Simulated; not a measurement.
## A series in volume scale on Sc

Results calculated with an electronic-structure code, not measured. Periodic Kohn-Sham DFT of a crystal at fixed atoms, scaled to volume_scale times the given cell; pressure positive in compression, energy less spherical unpolarised free atoms, largest_vzz the field gradient of largest size among the nuclei.

The cell before it is scaled or strained (space group Fm-3m, No. 225):
```
cell vectors (Å)
   0.0000     2.3097     2.3097
   2.3097     0.0000     2.3097
   2.3097     2.3097     0.0000
atoms (fractions of the cell vectors)
Sc  0.00000  0.00000  0.00000
```

Settings of every row: method all-electron LAPW; functional PBE; relativity scalar; k mesh 13x13x13; filling fermi-dirac; smearing width 0.03 eV; basis error target 0.25 meV/atom; nucleus gaussian.

Atom start moment: 0 on all atoms.

Limits: the cell comes from a prototype or a list of computed structures and needn't be the stable phase.

```csv
row,volume scale,V (Å³/atom),pressure (GPa),energy less free atoms (eV/atom)
1,0.9405,23.177,3.401,-4.4993
2,0.97,23.904,?,?
3,1,24.644,0.004,-4.5142
4,1.03,25.382,-1.431,-4.5109
5,1.06,26.122,-2.707,-4.5013
```

Question: what pressure and energy less free atoms should row 2 give?

Worked fit of pressure. Take u = (V_r/V)^(2/3) − 1 with V_r = 25.013 Å³ an atom, which is twice the finite (Eulerian) strain; such expansions in the strain, on which the Birch-Murnaghan equation of state is built, carry the rest volume and the bulk modulus. The shown rows have u = 0.05214, 0.00996, -0.00972, -0.02851. Least squares give pressure = −0.7342 + 72.783 × u + 125.21 × u² GPa; a straight line predicts inner rows, each left out in turn, worse (root mean square 0.12 against 0.0024 GPa). The rows lie off it by 0.000, 0.001, -0.001, 0.000. The pressure vanishes at u = 0.0099, or V = 24.65 Å³ an atom, and there the bulk modulus at fixed shape and fractions is B = −V dP/dV = (2/3)(1 + u) dP/du = 50.7 GPa. The withheld row has u = 0.03069, so the fit gives −0.7342 + 72.783 × (0.03069) + 125.21 × (0.03069)² = 1.617 GPa.

The calculation gave 1.612 GPa. The fit lies 0.005 GPa (0.082 % of the column's range) above it; its largest miss of a shown row is 0.001 GPa.

Worked fit of energy less free atoms. Take u = (V_r/V)^(2/3) − 1 with V_r = 25.013 Å³ an atom, which is twice the finite (Eulerian) strain; such expansions in the strain, on which the Birch-Murnaghan equation of state is built, carry the rest volume and the bulk modulus. The shown rows have u = 0.05214, 0.00996, -0.00972, -0.02851. Least squares give energy less free atoms = −4.51335 − 0.1771 × u + 8.567 × u² eV/atom; a straight line predicts inner rows, each left out in turn, worse (root mean square 0.0085 against 0.00017 eV/atom). The rows lie off it by 0.0000, 0.0001, -0.0001, 0.0000. Its lowest point lies at u = 0.0103, or V = 24.63 Å³ an atom, and the curvature there gives the bulk modulus at fixed shape and fractions, B = (4/9)(1 + u)² E″(u)/V = 50.6 GPa. The withheld row has u = 0.03069, so the fit gives −4.51335 − 0.1771 × (0.03069) + 8.567 × (0.03069)² = -4.5107 eV/atom.

The calculation gave -4.5106 eV/atom. The fit lies 0.0001 eV/atom (0.67 % of the column's range) below it, one unit of the last digit.

Cost: 5 timed runs behind this took 3.4 to 5.6 s of wall time each (median 3.8 s), on one thread (processor not recorded). The program was a development build.
